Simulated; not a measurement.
# Sc3In: the cost of one run

Program: an electronic-structure code. Level of theory: DFT PBE, scalar-relativistic, plane waves, PAW. These are calculated values, not measurements.

## 1. The structure to begin with

The structure is tetragonal, space group P4/mmm (No. 123). The conventional cell has a = 4.765 Å, b = 4.765 Å, c = 4.160 Å, α = 90.00°, β = 90.00°, γ = 90.00°. Sc (site symmetry 4/mmm) is surrounded by 8 Sc at 3.16 Å and 4 In at 3.37 Å. Sc (site symmetry mmm) has 8 Sc at 3.16 to 3.37 Å and 4 In at 3.16 Å in its first shell of neighbours. Around In (site symmetry 4/mmm) lie 12 Sc at 3.16 to 3.37 Å.

Structure file:

```
Sc In
1.0
     4.76521    0.00000    0.00000
     0.00000    4.76521    0.00000
     0.00000    0.00000    4.15991
Sc In
3 1
Direct
  0.50000 0.50000 0.00000
  0.00000 0.50000 0.50000
  0.50000 0.00000 0.50000
  0.00000 0.00000 0.00000
```

Recipe of the guess: species swapped into a database cell of Zr3Ag (P4/mmm, No. 123), with Sc on the Zr sites and In on the Ag sites. The dimensions are guesses.

## 2. A first look at the guess

input.yaml reads:

```yaml
crystal:
  lattice:
    - [4.76521076, 0.0, 0.0]
    - [0.0, 4.76521076, 0.0]
    - [0.0, 0.0, 4.15990592]
  atoms:
    - { symbol: Sc, position: [0.5, 0.5, 0.0] }
    - { symbol: Sc, position: [0.0, 0.5, 0.5] }
    - { symbol: Sc, position: [0.5, 0.0, 0.5] }
    - { symbol: In, position: [0.0, 0.0, 0.0] }
basis:
  ecutwfc: 420
kpoints:
  mp_grid: { grid: [4, 4, 4] }
hamiltonian:
  xc: pbe
scf:
  occupations: { method: gaussian, width: 0.1 }
  lower_state_search: "off"
output:
  forces: true
  stress: true
  eigenvalues: true
```

Launch:

```console
dft run input.yaml --threads 1 --pin off --max-ram 2560MiB --backend cpu --events-out ev --progress --plain --runs-dir out
```

What time and memory should one allow on 1 thread of AMD EPYC 7R13 (Zen 3), shared host?

About 2.3 s, with a peak of 0.41 GiB.
